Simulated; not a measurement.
This is a relaxation of cell and atoms with a PAW code on Sr₂ZrGeO₆ on the sites of the cubic perovskite structure (relaxed group P4/mmm); the level of theory is PBE. It starts from a guessed cell.

```yaml
crystal:
  lattice:
    - [3.77931377, 0.0, 0.0]
    - [0.0, 3.77931377, 0.0]
    - [0.0, 0.0, 7.55862753]
  atoms:
    - { symbol: Sr, position: [0.0, 0.0, 0.75] }
    - { symbol: Zr, position: [0.5, 0.5, 0.0] }
    - { symbol: O, position: [0.0, 0.5, 0.0] }
    - { symbol: O, position: [0.5, 0.0, 0.0] }
    - { symbol: O, position: [0.5, 0.5, 0.75] }
    - { symbol: Sr, position: [0.0, 0.0, 0.25] }
    - { symbol: Ge, position: [0.5, 0.5, 0.5] }
    - { symbol: O, position: [0.0, 0.5, 0.5] }
    - { symbol: O, position: [0.5, 0.0, 0.5] }
    - { symbol: O, position: [0.5, 0.5, 0.25] }
kpoints:
  mp_grid: { grid: [6, 6, 4] }
hamiltonian:
  xc: pbe
scf:
  occupations: { method: fermi_dirac, width: 0.02 }
relax:
  f_tol: 0.005
  cell: {}
```

The trajectory has 12 recorded frames, each with fractional positions and then forces in eV/Å along x, y and z. Some frames, the last among them, repeat a geometry solved again on a basis re-selected at its cell; pressure is positive in compression.

Step 1: energy 0.0 meV/atom from step 1, largest force component 5.403 eV/Å, pressure +46.96 GPa; a = 3.779 Å, b = 3.779 Å, c = 7.559 Å, α = 90.00°, β = 90.00°, γ = 90.00°
```
Sr 0.0000 0.0000 0.7500     0.000   0.000  -0.674
Zr 0.5000 0.5000 0.0000     0.000   0.000   0.000
O  0.0000 0.5000 0.0000     0.000   0.000   0.000
O  0.5000 0.0000 0.0000     0.000   0.000   0.000
O  0.5000 0.5000 0.7500     0.000   0.000  -5.403
Sr 0.0000 0.0000 0.2500     0.000   0.000   0.674
Ge 0.5000 0.5000 0.5000     0.000   0.000   0.000
O  0.0000 0.5000 0.5000     0.000   0.000   0.000
O  0.5000 0.0000 0.5000     0.000   0.000   0.000
O  0.5000 0.5000 0.2500     0.000   0.000   5.403
```

Step 2: energy -300.9 meV/atom from step 1, largest force component 1.411 eV/Å, pressure +8.07 GPa; a = 3.964 Å, b = 3.964 Å, c = 7.874 Å, α = 90.00°, β = 90.00°, γ = 90.00°
```
Sr 0.0000 0.0000 0.7412     0.000   0.000  -0.368
Zr 0.5000 0.5000 0.0000     0.000   0.000   0.000
O  0.0000 0.5000 0.0000     0.000   0.000   0.000
O  0.5000 0.0000 0.0000     0.000   0.000   0.000
O  0.5000 0.5000 0.7399     0.000   0.000  -1.411
Sr 0.0000 0.0000 0.2588     0.000   0.000   0.368
Ge 0.5000 0.5000 0.5000     0.000   0.000   0.000
O  0.0000 0.5000 0.5000     0.000   0.000   0.000
O  0.5000 0.0000 0.5000     0.000   0.000   0.000
O  0.5000 0.5000 0.2601     0.000   0.000   1.411
```

Step 3: energy -317.1 meV/atom from step 1, largest force component 1.239 eV/Å, pressure +2.17 GPa; a = 4.019 Å, b = 4.019 Å, c = 7.908 Å, α = 90.00°, β = 90.00°, γ = 90.00°
```
Sr 0.0000 0.0000 0.7260     0.000   0.000   0.679
Zr 0.5000 0.5000 0.0000     0.000   0.000   0.000
O  0.0000 0.5000 0.0000     0.000   0.000   0.000
O  0.5000 0.0000 0.0000     0.000   0.000   0.000
O  0.5000 0.5000 0.7365     0.000   0.000  -1.239
Sr 0.0000 0.0000 0.2740     0.000   0.000  -0.679
Ge 0.5000 0.5000 0.5000     0.000   0.000   0.000
O  0.0000 0.5000 0.5000     0.000   0.000   0.000
O  0.5000 0.0000 0.5000     0.000   0.000   0.000
O  0.5000 0.5000 0.2635     0.000   0.000   1.239
```

Step 4: energy -325.1 meV/atom from step 1, largest force component 0.142 eV/Å, pressure -0.28 GPa; a = 4.046 Å, b = 4.046 Å, c = 7.885 Å, α = 90.00°, β = 90.00°, γ = 90.00°
```
Sr 0.0000 0.0000 0.7325     0.000   0.000  -0.061
Zr 0.5000 0.5000 0.0000     0.000   0.000   0.000
O  0.0000 0.5000 0.0000     0.000   0.000   0.000
O  0.5000 0.0000 0.0000     0.000   0.000   0.000
O  0.5000 0.5000 0.7324     0.000   0.000   0.142
Sr 0.0000 0.0000 0.2675     0.000   0.000   0.061
Ge 0.5000 0.5000 0.5000     0.000   0.000   0.000
O  0.0000 0.5000 0.5000     0.000   0.000   0.000
O  0.5000 0.0000 0.5000     0.000   0.000   0.000
O  0.5000 0.5000 0.2676     0.000   0.000  -0.142
```

Step 5: energy -325.2 meV/atom from step 1, largest force component 0.029 eV/Å, pressure -0.05 GPa; a = 4.046 Å, b = 4.046 Å, c = 7.879 Å, α = 90.00°, β = 90.00°, γ = 90.00°
```
Sr 0.0000 0.0000 0.7321     0.000   0.000  -0.002
Zr 0.5000 0.5000 0.0000     0.000   0.000   0.000
O  0.0000 0.5000 0.0000     0.000   0.000   0.000
O  0.5000 0.0000 0.0000     0.000   0.000   0.000
O  0.5000 0.5000 0.7327     0.000   0.000   0.029
Sr 0.0000 0.0000 0.2679     0.000   0.000   0.002
Ge 0.5000 0.5000 0.5000     0.000   0.000   0.000
O  0.0000 0.5000 0.5000     0.000   0.000   0.000
O  0.5000 0.0000 0.5000     0.000   0.000   0.000
O  0.5000 0.5000 0.2673     0.000   0.000  -0.029
```

Step 6: energy -325.3 meV/atom from step 1, largest force component 0.007 eV/Å, pressure +0.01 GPa; a = 4.047 Å, b = 4.047 Å, c = 7.872 Å, α = 90.00°, β = 90.00°, γ = 90.00°
```
Sr 0.0000 0.0000 0.7321     0.000   0.000   0.007
Zr 0.5000 0.5000 0.0000     0.000   0.000   0.000
O  0.0000 0.5000 0.0000     0.000   0.000   0.000
O  0.5000 0.0000 0.0000     0.000   0.000   0.000
O  0.5000 0.5000 0.7328     0.000   0.000   0.000
Sr 0.0000 0.0000 0.2679     0.000   0.000  -0.007
Ge 0.5000 0.5000 0.5000     0.000   0.000   0.000
O  0.0000 0.5000 0.5000     0.000   0.000   0.000
O  0.5000 0.0000 0.5000     0.000   0.000   0.000
O  0.5000 0.5000 0.2672     0.000   0.000   0.000
```

Step 7: energy -325.3 meV/atom from step 1, largest force component 0.001 eV/Å, pressure -0.01 GPa; a = 4.047 Å, b = 4.047 Å, c = 7.869 Å, α = 90.00°, β = 90.00°, γ = 90.00°
```
Sr 0.0000 0.0000 0.7322     0.000   0.000  -0.001
Zr 0.5000 0.5000 0.0000     0.000   0.000   0.000
O  0.0000 0.5000 0.0000     0.000   0.000   0.000
O  0.5000 0.0000 0.0000     0.000   0.000   0.000
O  0.5000 0.5000 0.7329     0.000   0.000   0.000
Sr 0.0000 0.0000 0.2678     0.000   0.000   0.001
Ge 0.5000 0.5000 0.5000     0.000   0.000   0.000
O  0.0000 0.5000 0.5000     0.000   0.000   0.000
O  0.5000 0.0000 0.5000     0.000   0.000   0.000
O  0.5000 0.5000 0.2671     0.000   0.000   0.000
```

Step 8: energy -347.7 meV/atom from step 1, largest force component 0.005 eV/Å, pressure +2.33 GPa; a = 4.047 Å, b = 4.047 Å, c = 7.869 Å, α = 90.00°, β = 90.00°, γ = 90.00°
```
Sr 0.0000 0.0000 0.7322     0.000   0.000  -0.005
Zr 0.5000 0.5000 0.0000     0.000   0.000   0.000
O  0.0000 0.5000 0.0000     0.000   0.000   0.000
O  0.5000 0.0000 0.0000     0.000   0.000   0.000
O  0.5000 0.5000 0.7329     0.000   0.000  -0.003
Sr 0.0000 0.0000 0.2678     0.000   0.000   0.005
Ge 0.5000 0.5000 0.5000     0.000   0.000   0.000
O  0.0000 0.5000 0.5000     0.000   0.000   0.000
O  0.5000 0.0000 0.5000     0.000   0.000   0.000
O  0.5000 0.5000 0.2671     0.000   0.000   0.003
```

Step 9: energy -348.5 meV/atom from step 1, largest force component 0.013 eV/Å, pressure +0.23 GPa; a = 4.070 Å, b = 4.070 Å, c = 7.885 Å, α = 90.00°, β = 90.00°, γ = 90.00°
```
Sr 0.0000 0.0000 0.7315     0.000   0.000   0.013
Zr 0.5000 0.5000 0.0000     0.000   0.000   0.000
O  0.0000 0.5000 0.0000     0.000   0.000   0.000
O  0.5000 0.0000 0.0000     0.000   0.000   0.000
O  0.5000 0.5000 0.7327     0.000   0.000   0.001
Sr 0.0000 0.0000 0.2685     0.000   0.000  -0.013
Ge 0.5000 0.5000 0.5000     0.000   0.000   0.000
O  0.0000 0.5000 0.5000     0.000   0.000   0.000
O  0.5000 0.0000 0.5000     0.000   0.000   0.000
O  0.5000 0.5000 0.2673     0.000   0.000  -0.001
```

Step 10: energy -348.4 meV/atom from step 1, largest force component 0.002 eV/Å, pressure -0.05 GPa; a = 4.073 Å, b = 4.073 Å, c = 7.886 Å, α = 90.00°, β = 90.00°, γ = 90.00°
```
Sr 0.0000 0.0000 0.7317     0.000   0.000   0.002
Zr 0.5000 0.5000 0.0000     0.000   0.000   0.000
O  0.0000 0.5000 0.0000     0.000   0.000   0.000
O  0.5000 0.0000 0.0000     0.000   0.000   0.000
O  0.5000 0.5000 0.7327     0.000   0.000   0.002
Sr 0.0000 0.0000 0.2683     0.000   0.000  -0.002
Ge 0.5000 0.5000 0.5000     0.000   0.000   0.000
O  0.0000 0.5000 0.5000     0.000   0.000   0.000
O  0.5000 0.0000 0.5000     0.000   0.000   0.000
O  0.5000 0.5000 0.2673     0.000   0.000  -0.002
```

Step 11: energy -348.4 meV/atom from step 1, largest force component 0.002 eV/Å, pressure 0.00 GPa; a = 4.073 Å, b = 4.073 Å, c = 7.886 Å, α = 90.00°, β = 90.00°, γ = 90.00°
```
Sr 0.0000 0.0000 0.7317     0.000   0.000  -0.001
Zr 0.5000 0.5000 0.0000     0.000   0.000   0.000
O  0.0000 0.5000 0.0000     0.000   0.000   0.000
O  0.5000 0.0000 0.0000     0.000   0.000   0.000
O  0.5000 0.5000 0.7327     0.000   0.000  -0.002
Sr 0.0000 0.0000 0.2683     0.000   0.000   0.001
Ge 0.5000 0.5000 0.5000     0.000   0.000   0.000
O  0.0000 0.5000 0.5000     0.000   0.000   0.000
O  0.5000 0.0000 0.5000     0.000   0.000   0.000
O  0.5000 0.5000 0.2673     0.000   0.000   0.002
```

Step 12: energy -349.2 meV/atom from step 1, largest force component 0.002 eV/Å, pressure +0.02 GPa; a = 4.073 Å, b = 4.073 Å, c = 7.886 Å, α = 90.00°, β = 90.00°, γ = 90.00°
```
Sr 0.0000 0.0000 0.7317     0.000   0.000  -0.001
Zr 0.5000 0.5000 0.0000     0.000   0.000   0.000
O  0.0000 0.5000 0.0000     0.000   0.000   0.000
O  0.5000 0.0000 0.0000     0.000   0.000   0.000
O  0.5000 0.5000 0.7327     0.000   0.000  -0.002
Sr 0.0000 0.0000 0.2683     0.000   0.000   0.001
Ge 0.5000 0.5000 0.5000     0.000   0.000   0.000
O  0.0000 0.5000 0.5000     0.000   0.000   0.000
O  0.5000 0.0000 0.5000     0.000   0.000   0.000
O  0.5000 0.5000 0.2673     0.000   0.000   0.002
```

The walk took 10 steps, besides SCFs solved again on a fresh basis, and changed the volume by +21.2 %. The last SCF, on a fresh basis, lies 349 meV an atom below the first. Final cell: space group P4/mmm (No. 123), tetragonal; conventional cell a = 4.073 Å, c = 7.886 Å, 13.08 Å³ an atom. Sr is surrounded by 12 O at 2.74–2.94 Å; Zr is surrounded by 6 O at 2.04–2.11 Å; O is surrounded by 2 Zr at 2.04 Å and 4 Sr at 2.94 Å; O is surrounded by 1 Ge at 1.84 Å and 1 Zr at 2.11 Å and 4 Sr at 2.88 Å; Ge is surrounded by 6 O at 1.84–2.04 Å; O is surrounded by 2 Ge at 2.04 Å and 4 Sr at 2.74 Å.

Command: `dft run input.yaml --threads 4 --pin off --max-ram 6451MiB --backend cpu --events-out ev --progress --plain --runs-dir out`. Wall time 29 s on 4 threads of Intel(R) Xeon(R) Platinum 8488C (Sapphire Rapids), on a shared host, load about 0.5 per core; peak host memory 0.67 GiB.

These are computed values for a spin-unpolarised cell that may be hypothetical; none is a measurement.
